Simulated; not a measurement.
The calculation used DFT PBE, scalar-relativistic, plane waves, PAW. Several structures of Zr3GeTe4 were relaxed, and the powder pattern of one of them was computed from 10° to 70° in 2θ (λ = 1.5406 Å; lines under 1 % are left out).

Cu Kα1 powder pattern (kinematic, no thermal factors).
```
2θ (°)  relative intensity
 22.33                   3
 27.02                   3
 29.30                  84
 35.33                 100
 39.31                   1
 43.77                  27
 45.56                  15
 47.74                  42
 53.30                   2
 53.77                   1
 57.00                  13
 60.77                  20
 65.02                   8
 66.75                   8
 68.12                  27
```

Question: Which structure gives it?
A.

```
Zr Ge Te
1.0
     1.95680    1.12976   18.14060
    -1.95680    1.12976   18.14060
     0.00000   -2.25952   18.14060
Zr Ge Te
3 1 4
Cartesian
  0.0000 0.0000 10.6456
  0.0000 0.0000 43.7762
  0.0000 0.0000 0.0000
  0.0000 0.0000 27.2109
  0.0000 0.0000 5.6568
  0.0000 0.0000 48.7650
  0.0000 0.0000 16.3096
  0.0000 0.0000 38.1122
```

B.

```
Zr Ge Te
1.0
     3.80727    0.00000    0.00000
    -1.90363    3.29719    0.00000
     0.00000    0.00000   15.91453
Zr Ge Te
3 1 4
Direct
  0.00000 0.00000 0.50000
  0.00000 0.00000 0.25405
  0.00000 0.00000 0.74595
  0.00000 0.00000 0.00000
  0.33333 0.66667 0.86833
  0.33333 0.66667 0.37755
  0.66667 0.33333 0.13167
  0.66667 0.33333 0.62245
```

C.

```
Zr Ge Te
1.0
     3.93618    0.00000    0.00000
     0.00000    3.95499    0.00000
     0.00000    0.00000   13.33015
Zr Ge Te
3 1 4
Direct
  0.00000 0.50000 0.65881
  0.50000 0.50000 0.41741
  0.50000 0.00000 0.80028
  0.00000 0.00000 0.12688
  0.00000 0.00000 0.34319
  0.00000 0.50000 0.88718
  0.50000 0.50000 0.18554
  0.50000 0.00000 0.58071
```

Answer: B. Its strongest line, at 2θ = 35.33°, has d = λ/(2 sin θ) = 2.539 Å and is the (1 0 4) reflection of the conventional P-3m1 cell with a = 3.807 Å, c = 15.915 Å. The others have their strongest lines at 31.1° (A); 32.8° (C).

The cells needn't be stable.
